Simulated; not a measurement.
Hf3B: from a trial structure to a relaxed crystal

These are results of DFT PBE, scalar-relativistic, plane waves, PAW, not measurements.

The start puts Hf3B on the Na3As structure type (P6_3/mmc, No. 194), with B in place of As, Hf in place of Na, at a guessed volume.

The final relaxation ran on this input, with the default PAW datasets:

```yaml
crystal:
  lattice:
    - [4.5008253391, 0.0, 0.0]
    - [-2.2504126695, 3.8978290817, 0.0]
    - [0.0, 0.0, 8.0711109]
  atoms:
    - { symbol: Hf, position: [0.0, 0.0, 0.25] }
    - { symbol: Hf, position: [0.0, 0.0, 0.75] }
    - { symbol: Hf, position: [0.3333333333, 0.6666666667, 0.5715682782] }
    - { symbol: Hf, position: [0.6666666667, 0.3333333333, 0.0715682782] }
    - { symbol: Hf, position: [0.3333333333, 0.6666666667, 0.9284317218] }
    - { symbol: Hf, position: [0.6666666667, 0.3333333333, 0.4284317218] }
    - { symbol: B, position: [0.3333333333, 0.6666666667, 0.25] }
    - { symbol: B, position: [0.6666666667, 0.3333333333, 0.75] }
basis:
  ecutwfc: 420
kpoints:
  mp_grid: { grid: [12, 12, 6] }
hamiltonian:
  xc: pbe
scf:
  occupations: { method: gaussian, width: 0.1 }
output:
  forces: true
  stress: true
  eigenvalues: true
relax:
  adjacent_minimum: "off"
  f_tol: 0.01
  max_steps: 80
  cell: { stress_tol: 0.05 }
```

Launched as:

```bash
dft run input.yaml --threads 1 --pin off --max-ram 2560MiB --backend cpu --events-out ev --progress --plain --runs-dir out
```

Time: 6.3 min on 1 thread of Arm Neoverse V1, with other jobs on the host, peak memory 0.94 GiB.

The program printed at the end:

```
SCF converged after 7 iterations
Free energy (F): -94638.026261 eV
Harris-Foulkes:  -94638.026261 eV  (|F-HF|=2.91e-11)
Internal energy: -94637.984743 eV  (E = F + TS)
E sigma→0 (E₀):  -94638.005502 eV
Entropy (-TS):   -0.041518 eV (-5.190 meV/atom)
Fermi energy:    19.666404 eV
--- Per-component energies (eV) ---
  E_band       = 331.865988
  E_kinetic    = 2649.911079
  E_local      = -31344.148500  (includes V_loc(G=0)·N_el)
  E_nonlocal   = -7442.088204
  E_hartree    = 14811.930066
  E_xc         = -1867.236900
  E_vxc        = -1677.264070  (∫ρ·V_xc dr)
  E_paw        = -41726.158323  (= ΣΔE_a)
  E_vpaw       = 8521.595591  (= ΣTr[D̂ρ^β])
  E_aug_tail   = -0.000012  (compensation charges beyond the density's cutoff)
  E_ewald      = -29720.193948
  E_smearing   = -0.041518  (= −TS)
  E_closure    =  0.000000  (closes the sum)
  Σ components = -94638.026261   (vs F -94638.026261, Δ=0.00e0)
--- Forces (eV/Å), atoms counted from 1 ---
  atom   1  Hf     0.00000000     0.00000000     0.00000000
  atom   2  Hf     0.00000000     0.00000000     0.00000000
  atom   3  Hf     0.00000000     0.00000000    -0.00224598
  atom   4  Hf     0.00000000     0.00000000    -0.00224598
  atom   5  Hf     0.00000000     0.00000000     0.00224598
  atom   6  Hf     0.00000000     0.00000000     0.00224598
  atom   7  B      0.00000000     0.00000000     0.00000000
  atom   8  B      0.00000000     0.00000000     0.00000000
  max |Σ_I F_I| component: 1.27e-17 eV/Å
--- Stress (GPa, compression-positive) ---
        0.040153       0.000000       0.000000
        0.000000       0.040153       0.000000
        0.000000       0.000000      -0.027100
  P = ⅓ Tr σ = 0.0177 GPa (0.177 kbar)
--- Relaxed structure (3 steps of the walk, 3 accepted, 1 SCFs on fresh bases) ---
  F+E_penalty+E_count = -94638.02626128 eV   max|allowed force component| = 2.246e-3 eV/Å   (the final SCF, on the basis selected at the relaxed cell)
  cell:  # Å, volume = 141.1256 Å³
    - [4.506782, 0.000000, 0.000000]
    - [-2.253391, 3.902988, 0.000000]
    - [0.000000, 0.000000, 8.023099]
  atoms:
    - { symbol: Hf, position: [0.000000, 0.000000, 0.25] }
    - { symbol: Hf, position: [0.000000, 0.000000, 0.750000] }
    - { symbol: Hf, position: [0.333333, 0.666667, 0.570038] }
    - { symbol: Hf, position: [0.666667, 0.333333, 0.070038] }
    - { symbol: Hf, position: [0.333333, 0.666667, 0.929962] }
    - { symbol: Hf, position: [0.666667, 0.333333, 0.429962] }
    - { symbol: B, position: [0.333333, 0.666667, 0.25] }
    - { symbol: B, position: [0.666667, 0.333333, 0.750000] }
```

Total energies depend on the potentials used, so only differences within one code and one set of settings carry meaning.

The result has space group P6_3/mmc (No. 194). Around Hf on Wyckoff site b (2 atoms of the primitive cell) lie 3 B at 2.60 Å and 6 Hf at 2.98 Å; around Hf on Wyckoff site f (4 atoms of the primitive cell) lie 1 B at 2.57 Å, 7 Hf at 2.83–2.98 Å and 3 B at 2.98 Å; B is coordinated by 5 Hf at 2.57–2.60 Å and 6 Hf at 2.98 Å.

Against the elements it lies at 0.25 eV/atom. Energies over the elements count from the elements' standard structures at the same level, with no empirical corrections.

The k mesh leaves about 4 meV/atom of noise in metals. Spin–orbit coupling is left out.

A structure relaxed within its symmetry needn't be a true minimum.